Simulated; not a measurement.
Input file of a DFT run on LuP with the program:

```yaml
crystal:
  lattice:
    - [0.0, 2.7907363178, 2.7907363178]
    - [2.7907363178, 0.0, 2.7907363178]
    - [2.7907363178, 2.7907363178, 0.0]
  atoms:
    - { symbol: Lu, position: [0.5, 0.5, 0.5] }
    - { symbol: P, position: [0.0, 0.0, 0.0] }
basis:
  ecutwfc: 420
  ecutrho_ratio: 4
kpoints:
  mp_grid: { grid: [6, 6, 6] }
hamiltonian:
  xc: pbe
scf:
  occupations: { method: gaussian, width: 0.05 }
output:
  forces: true
  stress: true
  eigenvalues: true
```

Launched as:
```sh
dft run input.yaml --threads 2 --pin off --max-ram 2662MiB --backend cpu --events-out ev --progress --plain --runs-dir out
```

The cell was built from a prototype; rock salt is the usual structure of such lanthanide and actinide compounds.

Task: Before reading the output: what should come out?

Result: Pressure -2.3 GPa, gap on the mesh zero (metallic) (PBE, scalar-relativistic).

Task: About how long does the run take on 2 threads of Arm Neoverse V2, on a shared host, and how much memory does it need?

Result: About 0.56 s, with a peak of 0.29 GiB.

What the program printed, in part:

```
Pseudopotentials: kind: paw
Pseudopotential: Lu, paw, valence charge 25, recommended cutoff 420 eV (normal), Lu.paw
Pseudopotential: P, paw, valence charge 5, recommended cutoff 420 eV (normal), P.paw
Crystal: 2 atoms, lattice volume = 43.470 Å³
Basis set: ecut = 420 eV, 869 PW (Γ), exchange–correlation on 54×54×54 points (8 copies of the dense FFT grid, shifted against one another)
Bands: 19, of which v1, the nominal top of the filled ones, is band 15 counted from 1 (14 counted from 0)
Symmetry: 48 space group operations
Space group: Fm-3m (ITA 225), of the structure as read, at distance tolerance 3.5e-5 Å
k-points: 16 of 216
Initial density: superposition of atomic densities (neutral atoms: chi_scale 0, normalization atom), corrected by the library's trained network
Initial wavefunctions: pseudopotential atomic-orbital guess
Functional: x = pbe(κ = 0.804, μ = 0.21951), c = pbe(β = 0.06672)
```

SCF trace (energy estimate counted from the last row):
```
iteration   ΔE (eV)  density residual (eV)
        1  -1.2e-03                8.14e-4
        2   4.0e-06                7.96e-5
        3   3.0e-06                1.81e-5
        4   2.0e-06                4.34e-6
        5     0.000                4.72e-7
        6     0.000                2.12e-8
```

```
SCF 1 converged in 6 iterations: F = -15491.243580 eV  dr2 = 2.12e-8
SCF converged after 6 iterations
Free energy (F): -15491.243580 eV
E sigma→0 (E₀):  -15491.243579 eV
Entropy (-TS):   -0.000002 eV (-0.001 meV/atom)
Fermi energy:    11.894769 eV
--- Forces (eV/Å), atoms counted from 1 ---
  atom   1  Lu     0.00000000     0.00000000     0.00000000
  atom   2  P      0.00000000     0.00000000     0.00000000
--- Stress (GPa, compression-positive) ---
       -2.307792       0.000000       0.000000
        0.000000      -2.307792       0.000000
        0.000000       0.000000      -2.307792
  P = ⅓ Tr σ = -2.3078 GPa (-23.078 kbar)
--- Band table (eV; the first three rows and the last of 16) ---
  k-point 0: bands = ["-43.7124", "-14.3464", "-14.3464", "-14.3464", "1.1437", "7.4543", "7.4543", "7.4543", "7.4967", "7.5474", "7.5474", "7.5474", "12.6100", "12.6100", "12.6100", "13.7202", "13.7202", "13.7202", "14.5156"]
  k-point 1: bands = ["-43.7113", "-14.3869", "-14.3508", "-14.3508", "1.5053", "7.4431", "7.4696", "7.4696", "7.5021", "7.5379", "7.5379", "7.5478", "10.6553", "11.4856", "11.4856", "14.2287", "14.2745", "14.2745", "16.0835"]
  k-point 2: bands = ["-43.7091", "-14.4663", "-14.3596", "-14.3596", "2.4020", "7.4046", "7.5053", "7.5053", "7.5134", "7.5224", "7.5224", "7.5486", "8.4091", "10.4080", "10.4080", "14.8634", "15.5499", "15.5499", "18.5608"]
  k-point 15: bands = ["-43.7065", "-14.4614", "-14.4212", "-14.4040", "2.7851", "7.4756", "7.4905", "7.5126", "7.5260", "7.5280", "7.5323", "7.5415", "9.1708", "9.8558", "9.9053", "13.8578", "15.5397", "16.5639", "17.4956"]
```

Absolute energies hang on the potentials; compare differences alone.

These numbers lack spin–orbit coupling. The k-mesh is coarse, so small energy differences aren't converged.
